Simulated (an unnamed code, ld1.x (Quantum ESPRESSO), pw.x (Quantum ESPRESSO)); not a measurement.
## Equation-of-state test of one TM potential (Pt)

```json
{"Element": "platinum", "Generator": "ld1.x (Quantum ESPRESSO) 7.5", "Type": "norm-conserving Troullier–Martins (Kleinman–Bylander form)", "Functional": "PBE", "Relativity": "scalar-relativistic", "Frozen core": "[Xe] 4f14", "Valence charge": "10", "Reference configuration": "5d9 6s1 6p0", "Partial waves": "6p (bound, empty): rc 2.45 bohr; 5d (bound): rc 1.55 bohr; 6s (bound): rc 1.85 bohr", "Local potential": "the s channel", "Core correction": "Bessel-smoothed model core inside 1.50 bohr"}
```

Crystal test: fcc Pt in pw.x 7.5, no spin, 14³ k-points, Fermi–Dirac smearing 0.01 Ry, cutoffs 85/340 Ry. The reference is all-electron LAPW (unnamed code) with the same functional, mesh and smearing; V0 and B0 come from Birch–Murnaghan fits to the pressures at five volumes. Errors are pseudo minus all-electron; Δ is the rms difference of the E(V) curves that follow from these fits, minima aligned, over ±6 % about the mean V0. Mesh and smearing are coarse, so the numbers serve the comparison and aren't converged zero-temperature values; the lattice is a test structure that the element need not adopt.

All-electron: a0 = 3.973 Å (V0 = 15.67 Å³/atom), B0 = 245.3 GPa.

Q: How far does the potential miss the all-electron equation of state?

A: mean pressure error (GPa): +6.92; a0 (Å): 4.008; a0 error (%): +0.89; B0 error (%): -3.5; Δ (meV/atom): 22.4. This is a poor potential for the solid.

```
V (Å³/atom)  P all-electron (GPa)  P pseudo (GPa)
     14.858                 15.18           23.66
     15.249                  7.27           14.85
     15.640                  0.53            7.36
     16.031                 -5.20            0.96
     16.422                -10.06           -4.50
```

Q: At the middle volume, how do free energy and pressure move when the wave cutoff is lowered (ecutrho kept at four times it)?

A:

```tsv
cutoff (Ry)	shift of F (meV/atom)	shift of P (GPa)
38	+206.1	-15.53
51	+37.3	+0.10
68	+10.5	-0.61
```

Input at the middle volume:

```
&control
  calculation='scf', prefix='x', pseudo_dir='./', outdir='./tmp', tstress=.true., disk_io='none'
/
&system
  ibrav=0, nat=1, ntyp=1, ecutwfc=85, ecutrho=340, nbnd=12,
  occupations='smearing', smearing='fd', degauss=0.01
/
&electrons
  conv_thr=1e-09, mixing_beta=0.4, electron_maxstep=70
/
ATOMIC_SPECIES
Pt 1.0 Pt.UPF
CELL_PARAMETERS angstrom
  0.00000000 1.98488607 1.98488607
  1.98488607 0.00000000 1.98488607
  1.98488607 1.98488607 0.00000000
ATOMIC_POSITIONS crystal
Pt 0.0000 0.0000 0.0000
K_POINTS automatic
14 14 14 0 0 0
```

```bash
pw.x < Pt.scf.in > Pt.scf.out
```

Lines of the output:

```
Message from routine setup:
     using ibrav=0 with symmetry is DISCOURAGED, use correct ibrav instead
     lattice parameter (alat)  =       5.3046  a.u.
     unit-cell volume          =     105.5440 (a.u.)^3
     number of electrons       =        10.00
     number of Kohn-Sham states=           12
     kinetic-energy cutoff     =      85.0000  Ry
     charge density cutoff     =     340.0000  Ry
     scf convergence threshold =      1.0E-09
     Exchange-correlation= PBE
     number of k points=   104  Fermi-Dirac smearing, width (Ry)=  0.0100
     iteration #  1     ecut=    85.00 Ry     beta= 0.40
     total energy              =     -77.90823778 Ry
     estimated scf accuracy    <       0.08156396 Ry
     iteration #  2     ecut=    85.00 Ry     beta= 0.40
     total energy              =     -77.91843678 Ry
     estimated scf accuracy    <       0.00250318 Ry
     iteration #  3     ecut=    85.00 Ry     beta= 0.40
     total energy              =     -77.91886886 Ry
     estimated scf accuracy    <       0.00014455 Ry
     iteration #  4     ecut=    85.00 Ry     beta= 0.40
     total energy              =     -77.91887396 Ry
     estimated scf accuracy    <       0.00000153 Ry
     iteration #  5     ecut=    85.00 Ry     beta= 0.40
     total energy              =     -77.91887415 Ry
     estimated scf accuracy    <       0.00000014 Ry
     iteration #  6     ecut=    85.00 Ry     beta= 0.40
     total energy              =     -77.91887416 Ry
     estimated scf accuracy    <          1.5E-09 Ry
     iteration #  7     ecut=    85.00 Ry     beta= 0.40
     the Fermi energy is    16.8970 ev
!    total energy              =     -77.91887416 Ry
     estimated scf accuracy    <          4.0E-10 Ry
     smearing contrib. (-TS)   =      -0.00684917 Ry
     The total energy is F=E-TS. E is the sum of the following terms:
     one-electron contribution =      16.05162978 Ry
     hartree contribution      =       4.28121512 Ry
     xc contribution           =     -37.12789795 Ry
     ewald contribution        =     -61.11697194 Ry
     convergence has been achieved in   7 iterations
          total   stress  (Ry/bohr**3)                   (kbar)     P=       73.60
     Message from routine punch:
     Nothing written, as per user request (disk_io='none')
```

The run at the middle volume (104 k-points, 7 iterations) took about 11 s on one core of a shared host (Neoverse-V2, 96 threads, 742 GiB, load 19).
